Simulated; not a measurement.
# Cl, all-electron reference calculation

System: elemental Cl built from the bcc lattice (two-atom cell) and then distorted, one atom being moved towards a neighbour.

LAPW, all electrons; functional PBE; scalar relativity, no spin–orbit coupling, point nuclei. 2×2×2 (half-step shift) k-points (coarse, not zone-converged), Fermi–Dirac occupations at kT = 0.15 eV. In metals such a mesh can move stress, forces and moments by their own size. No spin polarisation. Atoms are numbered as listed.

```
Cl
1.0
     3.42024   -0.08665   -0.12827
    -0.08665    3.55394   -0.02433
    -0.12827   -0.02433    3.58149
Cl
2
Direct
  0.10834 0.81381 0.71356
  0.39324 0.15029 0.39908
```

Forces in eV/Å:
```
Cl1  -1.184 -1.134  0.849
Cl2   1.184  1.134 -0.849
```

Stress xx yy zz yz xz xy in GPa, positive in compression: 13.02 20.98 21.92 4.18 1.47 -1.61.

```
All-electron E − TS, for this scheme : -25114.700 eV
Pressure                             : 18.64 GPa
Largest force                        : 1.846 eV/Å
```

Q: Switch to r2SCAN by all-electron PAW datasets generated for the cell without frozen cores, scalar-relativistic, point nucleus, all else held.

A: Beside PBE, the pressure goes down by 1.20 GPa to 17.44 GPa, and the forces move by 0.213 eV/Å (r.m.s. over the atoms).

Forces (eV/Å): Cl1 (-1.110, -1.009, 0.693); Cl2 (1.110, 1.009, -0.693).

Q: Switch to LDA (PW92) by all-electron full-potential LAPW, scalar-relativistic, point nucleus, all else held.

A: Relative to PBE, the pressure goes down by 5.21 GPa to 13.43 GPa, and the forces move by 0.172 eV/Å (r.m.s. over the atoms).

| atom | Fx (eV/Å) | Fy (eV/Å) | Fz (eV/Å) |
| --- | --- | --- | --- |
| Cl1 | -1.086 | -1.030 | 0.754 |
| Cl2 | 1.086 | 1.030 | -0.754 |
